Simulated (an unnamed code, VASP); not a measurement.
# Cross-check of AlGaN2 (alpha-NaFeO2 type (invented)) between VASP and the unnamed code, part 2 of 2

Wanted: the spread between two codes on one cell, functional and k mesh. The cell is generated by rule, not measured, and may not be a known phase. The cell is taken from a series of runs on this material, whose earlier steps may have relaxed, scaled, displaced or heated it; both programs get it as it stands.

VASP 6.6.1 and the unnamed code.

So far: Set-up; VASP: zone-centre phonons, PBEsol.

### 2. VASP: zone-centre phonons, PBEsol (continued)

Level of this step: PBEsol; plane waves and PAW (Al, Ga_d, N); invented cell (VASP).

Numbers of over 12 decimals in the logs are rounded to 6 here.

Parts of OUTCAR (step 2):

```text
NELECT = 26.4

 ion  position               nearest neighbor table
   1  0.000  0.000  0.000-   4 2.04   3 2.04   4 2.04   4 2.04   3 2.04   3 2.04   2 2.92   2 2.92
                             2 2.92   2 2.92   2 2.92   2 2.92
   2  0.500  0.500  0.500-   3 2.10   4 2.10   3 2.10   3 2.10   4 2.10   4 2.10   1 2.92   1 2.92
                             1 2.92   1 2.92   1 2.92   1 2.92
   3  0.253  0.253  0.253-   1 2.04   1 2.04   1 2.04   2 2.10   2 2.10   2 2.10
   4  0.747  0.747  0.747-   1 2.04   1 2.04   1 2.04   2 2.10   2 2.10   2 2.10

  LATTYP: Found a trigonal (rhomboedric) cell.
 ALAT       =     5.0651022060
 COS(alpha) =     0.8333373549

 Subroutine GETGRP returns: Found 12 space group operations
 (whereof 12 operations were pure point group operations)

The static configuration has the point symmetry D_3d.

 Found    189 irreducible k-points:

   k-points           NKPTS =    189   k-points in BZ     NKDIM =    189   number of bands    NBANDS=     19

   dimension x,y,z NGX =    40 NGY =   40 NGZ =   40
   dimension x,y,z NGXF=    80 NGYF=   80 NGZF=   80

   ENCUT  =  600.0 eV  44.10 Ry    6.64 a.u.  10.12 10.12 10.12*2*pi/ulx,y,z

 k-points in reciprocal lattice and weights: Automatic mesh
   0.00000000  0.00000000  0.00000000       0.001
   0.08333333  0.00000000  0.00000000       0.003
   0.16666667  0.00000000 -0.00000000       0.003
   0.25000000  0.00000000 -0.00000000       0.003
   0.33333333  0.00000000  0.00000000       0.003
   0.41666667 -0.00000000 -0.00000000       0.003
   0.50000000  0.00000000 -0.00000000       0.002
   0.08333333  0.08333333  0.00000000       0.003
   0.16666667  0.08333333 -0.00000000       0.007
[...]
-0.41666667  0.50000000  0.41666667       0.003
   0.50000000  0.50000000  0.50000000       0.001

 average (electrostatic) potential at core
       1 -70.0165       2 -60.1648       3 -58.3732       4 -58.3732

  Total        7.8881081      7.8881081      8.6475303      0.0000000      0.0000000     -0.0000000
  in kB      357.3514143    357.3514143    391.7551781      0.0000000      0.0000000     -0.0000000
  external PRESSURE =     368.8193356 kB  Pullay stress =       0.0000000 kB

  energy-cutoff  :      600.00
  volume of cell :       35.37
      direct lattice vectors                 reciprocal lattice vectors
     1.462151420  0.844173516  4.775431358     0.341961847  0.197431764  0.069801722
    -1.462151420  0.844173516  4.775431358    -0.341961847  0.197431764  0.069801722
     0.000000000 -1.688347032  4.775431358     0.000000000 -0.394863529  0.069801722

 POSITION                                       TOTAL-FORCE (eV/Angst)
 -----------------------------------------------------------------------------------
      0.00000      0.00000      0.00000        -0.000000     -0.000000      0.000000
      0.00000      0.00000      7.16315         0.000000     -0.000000      0.000000
      0.00000      0.00000      3.63034        -0.000000     -0.000000      0.820794
      0.00000      0.00000     10.69595        -0.000000      0.000000     -0.820794
 -----------------------------------------------------------------------------------
    total drift:                                0.000000      0.000000      0.000000

 Eigenvectors and eigenvalues of the dynamical matrix
 ----------------------------------------------------

   1 f  =   18.627375 THz   117.039247 2PiTHz  621.342339 cm-1    77.036597 meV
             X         Y         Z           dx          dy          dz
      0.000000  0.000000  0.000000     0.000000   -0.000000    0.000000
      0.000000  0.000000  7.163147     0.000000   -0.000000   -0.000000
      0.000000  0.000000  3.630343     0.000000   -0.000000   -0.707107
      0.000000  0.000000 10.695952    -0.000000    0.000000    0.707107

   2 f  =   15.685202 THz    98.553032 2PiTHz  523.202030 cm-1    64.868755 meV
             X         Y         Z           dx          dy          dz
      0.000000  0.000000  0.000000    -0.000000    0.000000    0.873950
      0.000000  0.000000  7.163147     0.000000    0.000000   -0.473032
      0.000000  0.000000  3.630343     0.000000    0.000000   -0.078903
      0.000000  0.000000 10.695952    -0.000000   -0.000000   -0.078903

   3 f  =   12.672556 THz    79.624018 2PiTHz  422.710969 cm-1    52.409457 meV
             X         Y         Z           dx          dy          dz
      0.000000  0.000000  0.000000    -0.000000    0.000000    0.000000
      0.000000  0.000000  7.163147    -0.000000    0.000000   -0.000000
      0.000000  0.000000  3.630343    -0.707107    0.000002   -0.000000
      0.000000  0.000000 10.695952     0.707107   -0.000002    0.000000

   4 f  =   12.672556 THz    79.624018 2PiTHz  422.710969 cm-1    52.409457 meV
             X         Y         Z           dx          dy          dz
      0.000000  0.000000  0.000000     0.000000   -0.000000    0.000000
      0.000000  0.000000  7.163147     0.000000   -0.000000   -0.000000
      0.000000  0.000000  3.630343    -0.000002   -0.707107   -0.000000
      0.000000  0.000000 10.695952     0.000002    0.707107   -0.000000

   5 f  =   10.718970 THz    67.349273 2PiTHz  357.546342 cm-1    44.330077 meV
             X         Y         Z           dx          dy          dz
      0.000000  0.000000  0.000000    -0.660465   -0.000004    0.000000
      0.000000  0.000000  7.163147    -0.063131   -0.000000   -0.000000
      0.000000  0.000000  3.630343     0.529056    0.000003    0.000000
      0.000000  0.000000 10.695952     0.529056    0.000003    0.000000

   6 f  =   10.718970 THz    67.349273 2PiTHz  357.546342 cm-1    44.330077 meV
             X         Y         Z           dx          dy          dz
      0.000000  0.000000  0.000000     0.000004   -0.660465    0.000000
      0.000000  0.000000  7.163147     0.000000   -0.063131    0.000000
      0.000000  0.000000  3.630343    -0.000003    0.529056   -0.000000
      0.000000  0.000000 10.695952    -0.000003    0.529056   -0.000000

   7 f  =    9.508334 THz    59.742624 2PiTHz  317.163882 cm-1    39.323292 meV
             X         Y         Z           dx          dy          dz
      0.000000  0.000000  0.000000     0.000000   -0.000000   -0.140861
      0.000000  0.000000  7.163147     0.000000   -0.000000   -0.466267
      0.000000  0.000000  3.630343    -0.000000    0.000000    0.617557
      0.000000  0.000000 10.695952    -0.000000    0.000000    0.617557

   8 f  =    5.436617 THz    34.159274 2PiTHz  181.346034 cm-1    22.484032 meV
             X         Y         Z           dx          dy          dz
      0.000000  0.000000  0.000000    -0.589740   -0.000003   -0.000000
      0.000000  0.000000  7.163147     0.660383    0.000003   -0.000000
      0.000000  0.000000  3.630343    -0.328710   -0.000001    0.000000
      0.000000  0.000000 10.695952    -0.328710   -0.000001    0.000000

   9 f  =    5.436617 THz    34.159274 2PiTHz  181.346034 cm-1    22.484032 meV
             X         Y         Z           dx          dy          dz
      0.000000  0.000000  0.000000     0.000003   -0.589740    0.000000
      0.000000  0.000000  7.163147    -0.000003    0.660383    0.000000
      0.000000  0.000000  3.630343     0.000001   -0.328710   -0.000000
      0.000000  0.000000 10.695952     0.000001   -0.328710   -0.000000

  10 f/i=    0.003138 THz     0.019719 2PiTHz    0.104687 cm-1     0.012980 meV
             X         Y         Z           dx          dy          dz
      0.000000  0.000000  0.000000     0.000000    0.000000   -0.465155
      0.000000  0.000000  7.163147     0.000000    0.000000   -0.747553
      0.000000  0.000000  3.630343     0.000000    0.000000   -0.335258
      0.000000  0.000000 10.695952     0.000000    0.000000   -0.335258

  11 f/i=    0.004598 THz     0.028891 2PiTHz    0.153379 cm-1     0.019017 meV
             X         Y         Z           dx          dy          dz
      0.000000  0.000000  0.000000    -0.446466    0.129077   -0.000000
      0.000000  0.000000  7.163147    -0.718832    0.207821   -0.000000
      0.000000  0.000000  3.630343    -0.321568    0.092968   -0.000000
      0.000000  0.000000 10.695952    -0.321568    0.092968   -0.000000

  12 f/i=    0.004598 THz     0.028891 2PiTHz    0.153379 cm-1     0.019017 meV
             X         Y         Z           dx          dy          dz
      0.000000  0.000000  0.000000     0.129077    0.446466    0.000000
      0.000000  0.000000  7.163147     0.207821    0.718832    0.000000
      0.000000  0.000000  3.630343     0.092968    0.321568    0.000000
      0.000000  0.000000 10.695952     0.092968    0.321568    0.000000

 ELASTIC MODULI CONTR FROM IONIC RELAXATION (kBar)
 Direction    XX          YY          ZZ          XY          YZ          ZX
 --------------------------------------------------------------------------------
 XX         -64.5790    -12.1424     38.4435      0.0000     16.6603     -0.0000
 YY         -12.1424    -64.5790     38.4435     -0.0000    -16.6603      0.0000
 ZZ          38.4435     38.4435    -38.5265      0.0000     -0.0000     -0.0000
 XY           0.0000     -0.0000      0.0000    -26.2183     -0.0000     19.1870
 YZ          16.6603    -16.6603     -0.0000     -0.0000    -10.5868      0.0000
 ZX          -0.0000      0.0000     -0.0000     19.1870      0.0000    -14.0414
 --------------------------------------------------------------------------------
```

The cell is charged against a uniform background. Energies printed during the response cycles are not total energies of the cell. The PAW data sets were made with PBE, which is usual practice but a small mismatch for other functionals.

### 3. The unnamed code: zone-centre phonons, PBEsol

The unnamed code runs on its default PAW (the set named soft_2) files.

The same cell, functional, mesh and smearing now go to the unnamed code, which takes its cutoff from its data sets.

Input file input.yaml:

```yaml
crystal:
  lattice:
    - [1.4621514203, 0.8441735161, 4.7754313581]
    - [-1.4621514203, 0.8441735161, 4.7754313581]
    - [0.0, -1.6883470322, 4.7754313581]
  atoms:
    - { symbol: Al, position: [1.0, 0.0, 0.0] }
    - { symbol: Ga, position: [0.5, 0.5, 0.5] }
    - { symbol: "N", position: [0.2534041607, 0.2534041607, 0.2534041607] }
    - { symbol: "N", position: [0.7465958393, 0.7465958393, 0.7465958393] }
total_charge: -0.4
kpoints:
  mp_grid: { grid: [12, 12, 12] }
hamiltonian:
  xc: pbesol
scf:
  occupations: { method: fermi_dirac, width: 0.05 }
  n_extra_bands: 10
output:
  eigenvalues: true
phonons:
  method: dfpt
```

The run is started by

```sh
> dft run input.yaml --threads 4 --pin off --max-ram 8192MiB --backend cpu --events-out ev --progress --plain --runs-dir out
```

Log:

```text
scf.n_extra_bands = 10 over 14 filled bands (N_el = 26.4): the run solves 24 bands
Engine: dft, aarch64-unknown-linux-gnu
Pseudopotentials: kind: paw
Pseudopotential: Al, paw, valence charge 3, recommended cutoff 420 eV (normal), Al.paw
Pseudopotential: Ga, paw, valence charge 13, recommended cutoff 420 eV (normal), Ga.paw
Pseudopotential: N, paw, valence charge 5, recommended cutoff 420 eV (normal), N.paw
Functional definition: PBEsol
  exchange = pbesol_x
  correlation = pbesol_c
Crystal: 4 atoms, lattice volume = 35.366 Å³
Basis set: ecut = 420 eV, 675 PW (Γ), exchange–correlation on 72×72×72 points (8 copies of the dense FFT grid, shifted against one another)
Bands: 24, of which v1, the nominal top of the filled ones, is band 13 counted from 1 (12 counted from 0)
Symmetry: 12 space group operations
k-points: 476 of 1728 (irreducible under 2 space group operations, time reversal used)
Non-local potential: Al, projectors of the file, l = 0: 2, l = 1: 2, l = 2: 1
Non-local potential: Ga, projectors of the file, l = 0: 2, l = 1: 2, l = 2: 3, l = 3: 1
Non-local potential: N, projectors of the file, l = 0: 2, l = 1: 2, l = 2: 1
PAW form: soft (Blöchl's): semilocal exchange-correlation on the pseudo side does not see the compensation charge
PAW frozen core: Al, regenerated for the run's functional, and the local potential with it (the file was generated under x = pbe(κ = 0.804, μ = 0.219515), c = pbe(β = 0.066725))
PAW frozen core: Ga, regenerated for the run's functional, and the local potential with it (the file was generated under x = pbe(κ = 0.804, μ = 0.219515), c = pbe(β = 0.066725))
PAW frozen core: N, regenerated for the run's functional, and the local potential with it (the file was generated under x = pbe(κ = 0.804, μ = 0.219515), c = pbe(β = 0.066725))
PAW one-centre angular grid: Al, 110 points (default); XC on 64 Gauss nodes
PAW one-centre angular grid: Ga, 590 points (default); XC on 64 Gauss nodes
PAW one-centre angular grid: N, 110 points (default); XC on 64 Gauss nodes
Initial density: superposition of atomic densities (neutral atoms scaled as one to the charged cell's electrons: chi_scale 0, normalization atom), corrected by the library's trained network
Initial wavefunctions: pseudopotential atomic-orbital guess
Functional: x = pbesol(κ = 0.804, μ = 0.123457), c = pbesol(β = 0.046)
SCF iter   1: F=—  HF=-5021.892300 eV  |F-HF|=—  |Δ(HF+E_count)|=         —  Δρ=7.20e-2  dr2=1.20e0  ethr=1.77e-3  ⟨swp⟩=5.2  Hψ=53755  notcnv=0  defer=98
preconditioner: auto → none  [metal: Δε(μ)=0.009 eV  Ē_g=19.538 eV  σ=0.050 eV  W_gap=0.05  n_scr=8 (ndim 8)  ℏωp=32.1 eV  f_vac=0.000  D(μ)=0.45/eV (n_scr^D=2)  sad-step TF]
SCF iter   2: F=—  HF=-5021.551653 eV  |F-HF|=—  |Δ(HF+E_count)|=   3.41e-1  Δρ=2.96e-2  dr2=3.61e-1  ethr=1.77e-3  ⟨swp⟩=2.0  Hψ=24557  notcnv=0  defer=1148
SCF iter   3: F=—  HF=-5021.405552 eV  |F-HF|=—  |Δ(HF+E_count)|=   1.46e-1  Δρ=8.39e-3  dr2=2.05e-2  ethr=1.37e-3  ⟨swp⟩=2.7  Hψ=20107  notcnv=0  defer=1148
SCF iter   4: F=—  HF=-5021.398925 eV  |F-HF|=—  |Δ(HF+E_count)|=   6.63e-3  Δρ=2.04e-3  dr2=8.76e-4  ethr=7.75e-5  ⟨swp⟩=2.0  Hψ=20329  notcnv=0  defer=1149
SCF iter   5: F=—  HF=-5021.401330 eV  |F-HF|=—  |Δ(HF+E_count)|=   2.41e-3  Δρ=1.21e-3  dr2=5.83e-4  ethr=3.32e-6  ⟨swp⟩=2.0  Hψ=19694  notcnv=0  defer=1149
SCF iter   6: F=—  HF=-5021.401250 eV  |F-HF|=—  |Δ(HF+E_count)|=   8.04e-5  Δρ=8.42e-5  dr2=1.44e-6  ethr=2.21e-6  ⟨swp⟩=2.0  Hψ=15734  notcnv=0  defer=1149
SCF iter   7: F=—  HF=-5021.401250 eV  |F-HF|=—  |Δ(HF+E_count)|=   6.42e-7  Δρ=2.13e-5  dr2=3.98e-8  ethr=5.44e-9  ⟨swp⟩=2.4  Hψ=17114  notcnv=0  defer=1149
SCF iter   8: F=—  HF=-5021.401249 eV  |F-HF|=—  |Δ(HF+E_count)|=   1.20e-8  Δρ=1.32e-6  dr2=2.65e-10  ethr=1.51e-10  ⟨swp⟩=2.4  Hψ=16236  notcnv=0  defer=1149
SCF iter   9: F=-5021.401249 eV  HF=-5021.401249 eV  |F-HF|=6.37e-12  |Δ(HF+E_count)|=  1.09e-10  Δρ=1.83e-7  dr2=5.21e-12  ethr=1.00e-12  ⟨swp⟩=8.5  Hψ=63976  notcnv=0
SCF 1 converged in 9 iterations: F = -5021.401249 eV  dr2 = 5.21e-12
  greatest PAW one-centre occupation: 0.998 electrons in one spin orbital (limit 2), on the Ga atom at site 1 (counted from 0), in its partial waves of l = 2
DFPT response loops at Γ: preconditioner auto → Kerker (q_TF=auto, 2.599 Å⁻¹) (partly filled bands, converged f_vac=0.000); β = 1.00, the filter's whole step (`scf.mixing.beta` (0.50) is not read by the response loops under this deck's `scf.mixing.preconditioner`; to damp them name `kerker` or `kerker_dos`, under which they read `scf.mixing.beta`, and type it under 1.00, their step now; both keys bind the ground state too); Broyden in place of MSR1
SCF converged after 9 iterations
Free energy (F): -5021.401249 eV
Harris-Foulkes:  -5021.401249 eV  (|F-HF|=6.37e-12)
Internal energy: -5021.397597 eV  (E = F + TS)
E sigma→0 (E₀):  -5021.399423 eV
Entropy (-TS):   -0.003652 eV (-0.913 meV/atom)
Fermi energy:    16.178138 eV
--- Per-component energies (eV) ---
  E_band       = 84.357955
  E_kinetic    = 418.579526
  E_local      = -2217.578568  (includes V_loc(G=0)·N_el)
  E_nonlocal   = 532.971441
  E_hartree    = 1030.979570
  E_xc         = -235.928826
  E_vxc        = -251.158464  (∫ρ·V_xc dr)
  E_paw        = -2653.758299  (= ΣΔE_a)
  E_vpaw       = -460.415021  (= ΣTr[D̂ρ^β])
  E_aug_tail   = 0.000010  (compensation charges beyond the density's cutoff)
  E_ewald      = -1897.600764
  E_core_change = 0.938314  (= ΣΔE_core)
  E_smearing   = -0.003652  (= −TS)
  E_closure    = 0.000000  (closes the sum)
  E_deformation_potential = -8.707306  (in the stress; not in F)
  Σ components = -5021.401249   (vs F -5021.401249, Δ=0.00e0)
--- Band table (eV; the first three rows and the last of 476) ---
  k-point 0: bands = [... 9 lower, 11.4675, 11.8631, 11.8765, 11.8765, 15.8617, 17.3798, 21.9928, 21.9928, ... 7 higher]
  k-point 1: bands = [... 9 lower, 11.2623, 11.3471, 11.7581, 11.8898, 16.3803, 17.9233, 21.0712, 22.2570, ... 7 higher]
  k-point 2: bands = [... 9 lower, 9.9714, 11.0424, 11.4489, 11.7224, 17.2785, 18.7201, 20.3256, 22.7794, ... 7 higher]
  k-point 475: bands = [... 9 lower, 11.2563, 11.2563, 12.0393, 12.0393, 17.8510, 17.9238, 21.8267, 23.2096, ... 7 higher]
--- Phonons (Γ-DFPT): 6 representative perturbations + reference, on 476 of 1728 k-points (Σ response iterations 20) ---
  k mesh reduced under 2 symmetry operations, with k and −k counted as one. Each operation leaves every solved perturbation unchanged. A smaller set is not used because it would not reduce the number of displacements times k-points to solve
  ASR residual: 6.135e-5 → 0.000e0 eV/Å²; symmetrization residual: 3.657e-5 eV/Å²
  ASR residual per site (eV/Å²): 1.02e-5 6.13e-5 1.70e-5 1.70e-5
  Γ frequencies (cm⁻¹): 0.00 0.00 0.00 183.67 183.67 318.05 357.02 357.02 422.66 422.66 521.98 620.83
  non-analytic LO–TO correction: not included (Born effective charges unavailable; polar crystals: no LO–TO splitting at Γ)
```

Wall time 66 s (4 threads of Arm Neoverse V2, shared host); peak memory 1.4 GiB.

The column dr2 measures how far the density is from self-consistency, as an energy; F and HF (Harris–Foulkes) agree once it is small.

### 4. Side by side

Known differences besides the potentials themselves: the cutoff is 420 eV in the unnamed code and 600 eV in VASP; the unnamed code makes its cores anew for this functional, VASP keeps those of its PBE data sets. Total energies have different zeros and are not compared.

The two programs side by side:

| quantity | unnamed code | VASP | difference |
| --- | --- | --- | --- |
| optical mode 1 to 2 (cm⁻¹) | 183.7 | 181.3 | +1.28 % |
| optical mode 3 (cm⁻¹) | 318.1 | 317.2 | +0.28 % |
| optical mode 4 to 5 (cm⁻¹) | 357.0 | 357.5 | -0.15 % |
| optical mode 6 to 7 (cm⁻¹) | 422.7 | 422.7 | -0.01 % |
| optical mode 8 (cm⁻¹) | 522.0 | 523.2 | -0.23 % |
| optical mode 9 (cm⁻¹) | 620.8 | 621.3 | -0.08 % |

Modes are paired by rising frequency, not by their patterns, so a pair may set unlike modes beside each other; they are those without the splitting of longitudinal modes. The cell carries a charge of -0.4 e against a uniform background, so its pressure also hangs on how the neutralising background is counted, and in a defect's cell a gap may be the spacing between its levels.

### 5. Results

```yaml
r_m_s_difference_of_the_optical_zone_centre_modes_each_program_s_sorted_by_frequency_zone_centre_phonons_pbesol: 1.2 cm⁻¹
difference_in_optical_mode_1_to_2_zone_centre_phonons_pbesol: +1.3 %
```

What this shows: The r.m.s. difference of the optical zone-centre modes, each program's sorted by frequency is 1.2 cm⁻¹ (zone-centre phonons, PBEsol). Among the rows given in per cent, the largest difference of the zone-centre phonons, PBEsol pair is in optical mode 1 to 2, +1.3 %. Such differences can come from data sets, numerical settings and the points named under the comparisons, not from the functional's error against experiment.

[Lines on the potential files, build, host, timing and source positions are cut from VASP's logs without a mark.]

[Logs are printed without paths, hosts, clocks, repeated set-up lines and the standing remarks that a program may print on its own settings, such as how far it seeks lower states.]

[Hosts, paths, dates, database ids (printed as entryN), source tags and the programs' standing remarks are cut or masked in the printed files.]

[VASP runs that did not converge can be left out without a line of their own.]
